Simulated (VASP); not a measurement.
# Settings for MnO: transport in the constant relaxation-time approximation

MnO, Fm-3m (no. 225), 2 atoms in the cell. PBE, Boltzmann transport, constant relaxation time; PAW potentials Mn_pv, O (PBE set). VASP 6.6.1.

Wanted: conductivity at 300 K within 3 %; Seebeck coefficient at 300 K within 1.5 uV/K.

POSCAR:
```
MnO
1.0
    0.0000000000      2.2239077028      2.2239077028
    2.2239077028      0.0000000000      2.2239077028
    2.2239077028      2.2239077028      0.0000000000
Mn O
1 1
Direct
    0.0000000000      0.0000000000      0.0000000000
    0.5000000000      0.5000000000      0.5000000000
```

The series start from Dense mesh (KPOINTS_ELPH): 25x25x25; TRANSPORT_NEDOS and ELPH_FERMI_NEDOS together: 501; Mesh of the SCF: 14x14x14; Cutoff ENCUT (eV): 520; ELPH_NBANDS: 11 over half the electrons; ELPH_ISMEAR: -24; PREC: Accurate; KPAR: 4. Each series keeps the choices made before it, and each single choice may use up half of a tolerance.

## Dense mesh (KPOINTS_ELPH)

| Dense mesh (KPOINTS_ELPH) | Conductivity at 300 K (S/m) | Seebeck coefficient at 300 K (uV/K) | SCF iterations | Time (s) |
|---|---|---|---|---|
| 10x10x10 | 2.92e6 | 18.0 | 17 | 20 |
| 14x14x14 | 2.97e6 | 8.9 | 17 | 25 |
| 19x19x19 | 2.88e6 | 10.7 | 17 | 34 |
| 25x25x25 | 2.94e6 | 12.0 | 17 | 68 |
| 33x33x33 (reference) | 2.93e6 | 11.9 | 17 | 90 |

Chosen: 25x25x25, the loosest value from which every tighter one stays within half of the tolerance.

## TRANSPORT_NEDOS and ELPH_FERMI_NEDOS together

| TRANSPORT_NEDOS and ELPH_FERMI_NEDOS together | Conductivity at 300 K (S/m) | Seebeck coefficient at 300 K (uV/K) | SCF iterations |
|---|---|---|---|
| 51 | 2.94e6 | 12.0 | 17 |
| 101 | 2.94e6 | 12.0 | 17 |
| 201 | 2.94e6 | 12.0 | 17 |
| 501 | 2.94e6 | 12.0 | 17 |
| 1001 | 2.94e6 | 12.0 | 17 |
| 2001 | 2.94e6 | 12.0 | 17 |
| 5001 (reference) | 2.94e6 | 12.0 | 17 |

Chosen: 51.

## Mesh of the SCF

| Mesh of the SCF | Conductivity at 300 K (S/m) | Seebeck coefficient at 300 K (uV/K) | SCF iterations |
|---|---|---|---|
| 5x5x5 | 2.7e6 | 14.0 | 20 |
| 7x7x7 | 3e6 | 11.5 | 18 |
| 10x10x10 | 2.87e6 | 12.6 | 20 |
| 14x14x14 | 2.94e6 | 12.0 | 17 |
| 19x19x19 (reference) | 2.93e6 | 12.1 | 17 |

Chosen: 14x14x14.

## Cutoff ENCUT (eV)

| Cutoff ENCUT (eV) | Conductivity at 300 K (S/m) | Seebeck coefficient at 300 K (uV/K) | SCF iterations |
|---|---|---|---|
| 320 | 2.87e6 | 12.4 | 18 |
| 400 | 2.94e6 | 12.0 | 19 |
| 460 | 2.94e6 | 12.0 | 17 |
| 520 | 2.94e6 | 12.0 | 17 |
| 640 (reference) | 2.94e6 | 12.0 | 19 |

Chosen: 400.

## ELPH_NBANDS

| ELPH_NBANDS | Conductivity at 300 K (S/m) | Seebeck coefficient at 300 K (uV/K) | SCF iterations | Time (s) |
|---|---|---|---|---|
| 5 over half the electrons | 2.94e6 | 12.0 | 19 | 29 |
| 7 over half the electrons | 2.94e6 | 12.0 | 19 | 30 |
| 11 over half the electrons | 2.94e6 | 12.0 | 19 | 37 |
| 19 over half the electrons (reference) | 2.94e6 | 12.0 | 19 | 42 |

Chosen: 5 over half the electrons.

## ELPH_ISMEAR

| ELPH_ISMEAR | Conductivity at 300 K (S/m) | Seebeck coefficient at 300 K (uV/K) | SCF iterations | Time (s) |
|---|---|---|---|---|
| -24 | 2.94e6 | 12.0 | 19 | 29 |
| -14 | 2.94e6 | 12.0 | 19 | 31 |
| -15 | 2.94e6 | 12.0 | 19 | 32 |
| -1 | 2.93e6 | 12.1 | 19 | 30 |
| 0 | 2.95e6 | 11.9 | 19 | 30 |

Chosen: -24; no other choice that stays within half of the tolerance saves 30 % of the time.

## PREC

| PREC | Conductivity at 300 K (S/m) | Seebeck coefficient at 300 K (uV/K) | SCF iterations | Time (s) |
|---|---|---|---|---|
| Accurate | 2.94e6 | 12.0 | 19 | 29 |
| Normal | 2.94e6 | 12.0 | 19 | 15 |

Chosen: Normal, the fastest of those that stay within half of the tolerance.

## KPAR

| KPAR | Conductivity at 300 K (S/m) | Seebeck coefficient at 300 K (uV/K) | SCF iterations | Time (s) |
|---|---|---|---|---|
| 4 | 2.94e6 | 12.0 | 19 | 15 |
| 2 | 2.94e6 | 12.0 | 19 | 17 |
| 1 | 2.94e6 | 12.0 | 19 | 20 |

Chosen: 4.

## All choices together

| Input | Conductivity at 300 K (S/m) | Seebeck coefficient at 300 K (uV/K) |
|---|---|---|
| defaults, no KPOINTS_ELPH (naive) | 1.56e6 | 46.8 |
| chosen settings | 2.94e6 | 12.0 |
| reference settings throughout | 2.91e6 | 12.0 |

The tolerance is met.

## The input

INCAR:
```
SYSTEM = MnO
PREC = Normal
ENCUT = 400
EDIFF = 1E-8
LREAL = .False.
LASPH = .True.
LWAVE = .False.
LCHARG = .False.
ALGO = Normal
NELM = 100
ISMEAR = 1
SIGMA = 0.1
GGA = PE
ISPIN = 2
MAGMOM = 4 0
LMAXMIX = 4
ELPH_MODE = TRANSPORT
ELPH_SCATTERING_APPROX = CRTA
TRANSPORT_RELAXATION_TIME = 1E-14
ELPH_ISMEAR = -24
ELPH_SELFEN_TEMPS = 300 500 700 900
ELPH_SELFEN_CARRIER_DEN = 0.0
TRANSPORT_NEDOS = 51
KPAR = 4
ELPH_FERMI_NEDOS = 51
ELPH_NBANDS = 14
```

KPOINTS:
```
Automatic mesh
0
Gamma
  14 14 14
  0 0 0
```

KPOINTS_ELPH:
```
Automatic mesh
0
Gamma
  25 25 25
  0 0 0
```

Commands:
```
cat potpaw_PBE.64/Mn_pv/POTCAR potpaw_PBE.64/O/POTCAR > POTCAR
mpirun -np 4 vasp_std > vasp.out
```

Limits: Conductivity and heat conductivity scale with the typed relaxation time, here the same at all temperatures, so the change of scattering with temperature is missing; the cell was run ferromagnetic and without a Hubbard term; such compounds are often antiferromagnetic insulators.

The chosen input took VASP 6.6.1 15 s on 4 cores (Intel Xeon Platinum 8375C @ 2.90GHz (Ice Lake)), a shared host.

## An input that fails: too few bands on the transport mesh

It runs to its end, but against the unchanged starting input it is off by 1.2 % in the conductivity at 300 K, 6.8 uV/K in the Seebeck coefficient at 300 K.

Changes against the starting input:
```
- ELPH_NBANDS = 20
+ ELPH_NBANDS = 10
```
